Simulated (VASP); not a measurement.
# P₄: screened Coulomb integrals of an active space by constrained RPA, by functional

P₄, molecule in box, 4 atoms in the cell. R2SCAN, constrained RPA for the effective Coulomb interaction; PAW potentials P_GW (PBE set).

Room added around the molecule (Å): 9; Target states: HOMO-1 to LUMO+2; Empty bands asked for: 402; Cutoff of the response function (eV): 80.

## Input

INCAR.step1:
```
  ALGO = Normal
  EDIFF = 1E-7
  ENCUT = 350
  ISMEAR = -1
  LASPH = True
  LCHARG = False
  LMIXTAU = True
  LWAVE = True
  METAGGA = R2SCAN
  NELM = 150
  PREC = Accurate
  SIGMA = 0.02
```

INCAR.step2, as INCAR.step1 but for:
```
- NELM = 150
+ LOPTICS = True
+ NBANDS = 412
+ NELM = 40
+ NELMIN = 12
```

INCAR.step3:
```
  ALGO = CRPA
  ENCUT = 350
  ENCUTGW = 80
  ISMEAR = -1
  LASPH = True
  LCHARG = False
  LMIXTAU = True
  LOCALIZED_BASIS = BLOCH
  LWAVE = False
  METAGGA = R2SCAN
  NBANDS = 416
  NCRPA_BANDS = 9 10 11 12 13
  NTARGET_STATES = 9 10 11 12 13
  PREC = Accurate
  PRECFOCK = Fast
  SIGMA = 0.02
```

KPOINTS:
```
k-points
0
Gamma
  1 1 1
```

POSCAR:
```
P
1.0
   11.0200000000      0.0000000000      0.0000000000
    0.0000000000     11.1700000000      0.0000000000
    0.0000000000      0.0000000000     10.8700000000
P
4
Direct
    0.4083620700      0.4914861200      0.5859797600
    0.5916379300      0.5102685700      0.5120423200
    0.4573457300      0.4027036700      0.4140202400
    0.4391878400      0.5972963300      0.4199632000
```

Commands (each step's output is kept before the next begins):
```
cat potpaw_PBE.64/P_GW/POTCAR > POTCAR
cp INCAR.step1 INCAR
mpirun -np 8 vasp_std > vasp.out
cp INCAR.step2 INCAR
mpirun -np 8 vasp_std > vasp.out
cp INCAR.step3 INCAR
mpirun -np 8 vasp_std > vasp.out
```

## Result

- Screened Coulomb integral, mean over all pairs of target states (eV): 5.85
- Bare Coulomb integral, mean over all pairs (eV): 7.02

Target levels:

| Band | Energy (eV) | Occupation |
|---|---|---|
| 9 | -6.30 | 1.00 |
| 10 | -6.30 | 1.00 |
| 11 | -0.85 | 0.00 |
| 12 | -0.85 | 0.00 |
| 13 | -0.85 | 0.00 |

Screened density-density integrals (eV):

| Band | 9 | 10 | 11 | 12 | 13 |
|---|---|---|---|---|---|
| 9 | 6.39 | 5.95 | 5.80 | 5.84 | 5.87 |
| 10 | 5.95 | 6.38 | 5.87 | 5.83 | 5.81 |
| 11 | 5.80 | 5.87 | 6.07 | 5.58 | 5.54 |
| 12 | 5.84 | 5.83 | 5.58 | 6.05 | 5.57 |
| 13 | 5.87 | 5.81 | 5.54 | 5.57 | 6.08 |

Screened exchange integrals (eV):

| Band | 9 | 10 | 11 | 12 | 13 |
|---|---|---|---|---|---|
| 9 | 6.39 | 0.22 | 0.24 | 0.32 | 0.36 |
| 10 | 0.22 | 6.38 | 0.38 | 0.30 | 0.26 |
| 11 | 0.24 | 0.38 | 6.07 | 0.21 | 0.18 |
| 12 | 0.32 | 0.30 | 0.21 | 6.05 | 0.20 |
| 13 | 0.36 | 0.26 | 0.18 | 0.20 | 6.08 |

Bare density-density integrals (eV):

| Band | 9 | 10 | 11 | 12 | 13 |
|---|---|---|---|---|---|
| 9 | 8.09 | 7.40 | 6.97 | 7.02 | 7.04 |
| 10 | 7.40 | 8.08 | 7.05 | 7.00 | 6.97 |
| 11 | 6.97 | 7.05 | 7.35 | 6.43 | 6.35 |
| 12 | 7.02 | 7.00 | 6.43 | 7.31 | 6.40 |
| 13 | 7.04 | 6.97 | 6.35 | 6.40 | 7.39 |

Limits: bands 9 and 10 have equal energies; bands 11, 12 and 13 have equal energies, and equal levels are mixed arbitrarily, so single integrals with them aren't fixed.

VASP 6.6.1 took 229 s on 8 cores (Intel Xeon Platinum 8488C (Sapphire Rapids)), a shared host.
